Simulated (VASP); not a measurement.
# PbS: elastic tensor

PbS, Fm-3m (no. 225), 2 atoms in the cell. PBEsol, elastic tensor by finite differences; PAW potentials Pb_d, S (PBE set).

Geometry: relaxed with this functional.

## Input

INCAR:
```
SYSTEM = PbS
PREC = Accurate
ENCUT = 570
EDIFF = 1E-8
ISMEAR = 0
SIGMA = 0.02
LREAL = .False.
LASPH = .True.
ALGO = Normal
NELM = 120
LWAVE = .False.
LCHARG = .False.
GGA = PS
IBRION = 6
NFREE = 2
POTIM = 0.015
NSW = 1
ISIF = 3
KPAR = 2
```

KPOINTS:
```
Automatic mesh
0
Gamma
  11 11 11
  0 0 0
```

POSCAR:
```
PbS
1.0
    0.0000000000      2.9505144633      2.9505144633
    2.9505144633      0.0000000000      2.9505144633
    2.9505144633      2.9505144633      0.0000000000
Pb S
1 1
Direct
    0.0000000000      0.0000000000      0.0000000000
    0.5000000000      0.5000000000      0.5000000000
```

Commands:
```
cat potpaw_PBE.64/Pb_d/POTCAR potpaw_PBE.64/S/POTCAR > POTCAR
mpirun -np 2 vasp_std > vasp.out
```

## Result

- Bulk modulus (GPa): 60.5
- Shear modulus (GPa): 33.4
- Young's modulus (GPa): 84.6
- Poisson's ratio: 0.267

Elastic tensor (GPa):

|  | xx | yy | zz | yz | xz | xy |
|---|---|---|---|---|---|---|
| xx | 149.9 | 15.8 | 15.8 | 0.0 | -0.0 | -0.0 |
| yy | 15.8 | 149.9 | 15.8 | -0.0 | -0.0 | 0.0 |
| zz | 15.8 | 15.8 | 149.9 | 0.0 | 0.0 | -0.0 |
| yz | 0.0 | -0.0 | 0.0 | 20.1 | -0.0 | 0.0 |
| xz | -0.0 | -0.0 | 0.0 | -0.0 | 20.1 | 0.0 |
| xy | -0.0 | 0.0 | -0.0 | 0.0 | 0.0 | 20.1 |

Limits: the cell was relaxed beforehand at a higher cutoff and on a dense mesh; whether these settings would do for relaxing it wasn't tried.

VASP 6.6.1 took 552 s on 2 cores (Intel Xeon Platinum 8259CL @ 2.50GHz (Skylake/Cascade Lake)), a shared host.
